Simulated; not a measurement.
**S started on a P site in chalcopyrite ZnSiP2, 64 atoms, charge +1**

All numbers come from an electronic-structure code (PAW, plane waves, no spin–orbit coupling) at the single k point (¼, ¼, ¼) without its symmetry partners. The atoms were relaxed with PBEsol in a fixed cell; other functionals are single points on those atoms unless said otherwise. The valence top and gap of the host come from the perfect supercell at Γ, which can miss a band edge that doesn't fold there, PBEsol gap 1.13 eV, HSE06 gap 1.97 eV, r²SCAN gap 1.50 eV. The charge correction uses an assumed dielectric constant of 11.

Cell: a = 10.705 Å, b = 10.705 Å, c = 10.445 Å, α = 90.00°, β = 90.00°, γ = 90.00°.

Nearest atoms after relaxation, from the placed atom (for vacancies from the middle of the vacant sites): Si at 2.27 Å, Si at 2.29 Å, Zn at 2.47 Å, Zn at 2.49 Å.

Chemical potentials μ are those of reference phases of the elements at zero temperature by the same functional (the usual solids, diamond for C, grey Sn, and the molecules H2, N2, O2, F2, Cl2, Br2 and S8).

| functional | E(defect) − E(host) − Σ nμ + q·E_VBM (eV) | monopole (eV) | alignment (eV) | formation energy at E_F = VBM (eV) | moment (μB) | wall time, shared host |
| --- | --- | --- | --- | --- | --- | --- |
| PBEsol | -0.82 | 0.17 | -0.02 | -0.67 | 0 (no spin) | 59 s on 7 threads of Neoverse-V2 (relaxation) |
| HSE06 | -1.21 | 0.17 | -0.01 | -1.05 | 0 (no spin) | 6.7 min on 7 threads of Neoverse-V2 |
| r²SCAN | -0.91 | 0.17 | -0.01 | -0.75 | 0 (no spin) | 59 s on 7 threads of Neoverse-V2 |

HSE06 one-electron levels near the gap (the ten most localised at most), from the host's valence top, not corrected for the charge's images:

```
level (eV)  spin  filling  atoms sharing it  element of the atom with most weight
     -0.27  both     2.00              48.8                                spread
```

r²SCAN one-electron levels near the gap (the ten most localised at most), from the host's valence top, not corrected for the charge's images:

| level (eV) | spin | filling | atoms sharing it | element of the atom with most weight |
| --- | --- | --- | --- | --- |
| -0.27 | both | 2.00 | 49.4 | spread |

All elements are taken at their own reference at once; growth conditions shift these energies, within the limits that competing phases set.

One k point and a cell of this size can leave errors of several tenths of an eV in such numbers.
